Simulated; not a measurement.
**Be3Te2S: which arrangement of Te and S?**

Level of theory: DFT PBE, scalar-relativistic, plane waves, PAW. All cells share a 420 eV cutoff and Γ-centred k meshes spaced at most about 0.3 Å⁻¹ (2π included). No spin polarisation.

All energies are static (0 K, no zero-point motion). Each row is a relaxed arrangement of Te and S on shared sites of the zinc blende type. The column n gives the unlike atoms among the 12 nearest shared sites, averaged over those sites; energies count from the lowest row.

```json
{"row": "1", "space group": "P3m1 (No. 156)", "source": "invented", "atoms": "6", "n (of 12)": "4.00", "V (Å³/atom)": "19.92", "gap on mesh (eV)": "1.63", "ΔE (meV/atom)": "42.3"}
{"row": "2", "space group": "I-4m2 (No. 119)", "source": "invented", "atoms": "6", "n (of 12)": "5.33", "V (Å³/atom)": "19.78", "gap on mesh (eV)": "1.90", "ΔE (meV/atom)": "?"}
{"row": "3", "space group": "Imm2 (No. 44)", "source": "invented", "atoms": "6", "n (of 12)": "6.67", "V (Å³/atom)": "19.71", "gap on mesh (eV)": "1.72", "ΔE (meV/atom)": "3.6"}
{"row": "4", "space group": "Cc (No. 9)", "source": "invented", "atoms": "12", "n (of 12)": "6.67", "V (Å³/atom)": "19.67", "gap on mesh (eV)": "2.02", "ΔE (meV/atom)": "0.0"}
```

The cell of row 2:

```yaml
crystal:
  lattice:
    - [-1.91658, 1.91658, 8.07723]
    - [1.91658, -1.91658, 8.07723]
    - [1.91658, 1.91658, -8.07723]
  atoms:
    - { symbol: Be, position: [0.56866, 0.06867, 0.50000] }
    - { symbol: Be, position: [0.93134, 0.43134, 0.50000] }
    - { symbol: Be, position: [0.25000, 0.75000, 0.50000] }
    - { symbol: Te, position: [0.65994, 0.65994, 0.00000] }
    - { symbol: Te, position: [0.34006, 0.34006, 0.00000] }
    - { symbol: S, position: [0.00000, 0.00000, 0.00000] }
```

Problem. Estimate the missing energy, and say where the row ranks.

Solution. 27.4 meV/atom, above row 3 and below row 1. The energy falls with n on the whole, though n alone doesn't fix it. Rows 3 and 4 share n and still differ by 3.6 meV/atom, so farther pairs, strain or a change of electronic state count too. Row 2: Be on a site of symmetry 2mm has 2 S at 2.21 Å and 2 Te at 2.42 Å; around Be on a site of symmetry -4m2 lie 4 Te at 2.41 Å; around Te lie 4 Be at 2.41–2.42 Å; S is surrounded by 4 Be at 2.21 Å.

These runs have no spin–orbit coupling, which can matter for Te. Kohn–Sham gaps at this level usually fall short of measured ones. The missing spin–orbit coupling can work the other way here. The lowest form computed is outside the table: Cmc2_1, 5 meV/atom below the lowest row. Only small cells were tried; in real samples the shared sites are often disordered. Some candidate types were left out of the draw beforehand, so a known form may be missing.
